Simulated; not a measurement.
# Zr3AlN3: competing structures

Computed with DFT PBE, scalar-relativistic, plane waves, PAW. Settings: cutoff 420 eV, Γ-centred meshes spaced at most about 0.3 Å⁻¹, and about 0.25 Å⁻¹ or finer for metals (2π included), Gaussian smearing. No spin polarisation.

The zero of energy is the elements' standard structures at the same level (N₂ as a molecule); no fitted shifts are applied.

All energies are static (0 K, no zero-point motion). Only the structures computed here compete, so a lower one can exist.

Invented guesses were relaxed alike, and ends that match in structure were merged. ΔE counts from the first row. Coordination counts N atoms around Al and Zr (those within 1.25 times the shortest such distance or 1.15 times the sum of covalent radii; a slash parts the counts of unlike sites). The ends were matched against large subsets of the Crystallography Open Database and the Materials Project, so a missing match doesn't prove that a structure is unreported.

```tsv
#	reached from	type and space group	atoms	Å³/atom	coordination	ΔE (meV/atom)	gap on mesh (eV)	in databases
1	Ca3BN3 type (P4/mmm)	P4/mmm (No. 123)	7	12.8	Zr 5/6, Al 2	0	0.00	no match
2	a cell proposed by chemical analogy	P-6m2 (No. 187)	7	13.1	Zr 4/6, Al 3	70	0.00	no match
3	a cell proposed by chemical analogy	P3m1 (No. 156)	7	13.0	Zr 3/6, Al 3	96	0.00	no match
```

The lowest: Space group P4/mmm (No. 123), tetragonal, a = 3.246 Å, c = 8.476 Å. Zr on a site of symmetry 4mm is surrounded by 5 N at 2.30–2.34 Å and 4 Al at 2.98 Å; Zr on a site of symmetry 4/mmm has 6 N at 2.23–2.29 Å; Al has 2 N at 2.00 Å and 8 Zr at 2.98 Å; N on a site of symmetry 4mm is surrounded by 1 Al at 2.00 Å and 5 Zr at 2.23–2.30 Å; N on a site of symmetry 4/mmm has 6 Zr at 2.29–2.34 Å. Its energy over the elements is −1.38 eV/atom. Whether it is stable depends on the other phases of the system, which aren't compared here. An observed structure of this formula, if there is one, may be missing.

```cif
data_structure
_symmetry_space_group_name_H-M 'P4/mmm'
_symmetry_Int_Tables_number 123
_cell_length_a 3.2456
_cell_length_b 3.2456
_cell_length_c 8.4765
_cell_angle_alpha 90.000
_cell_angle_beta 90.000
_cell_angle_gamma 90.000
_cell_volume 89.29
loop_
_atom_site_label
_atom_site_type_symbol
_atom_site_symmetry_multiplicity
_atom_site_Wyckoff_symbol
_atom_site_fract_x
_atom_site_fract_y
_atom_site_fract_z
_atom_site_occupancy
Zr1 Zr 2 h 0.50000 0.50000 0.27658 1
Zr2 Zr 1 a 0.00000 0.00000 0.00000 1
Al1 Al 1 b 0.00000 0.00000 0.50000 1
N1 N 2 g 0.00000 0.00000 0.26360 1
N2 N 1 c 0.50000 0.50000 0.00000 1
```

The second: Space group P-6m2 (No. 187), hexagonal, a = 3.265 Å, c = 9.964 Å. Around Zr on a site of symmetry 3m lie 4 N at 2.28–2.30 Å and 3 Al at 2.96 Å; around Zr on a site of symmetry -6m2 lie 6 N at 2.34 Å; around Al lie 3 N at 1.89 Å and 6 Zr at 2.96 Å; N on a site of symmetry -6m2 has 3 Al at 1.89 Å and 2 Zr at 2.28 Å; 1 more site not described. Counting N atoms around Al and Zr, the first has Zr 5/6, Al 2 and the second has Zr 4/6, Al 3. Cells relaxed within their symmetry can be saddle points. Some structure types and database cells were kept out of the candidates from the start, so a known form may be missing.
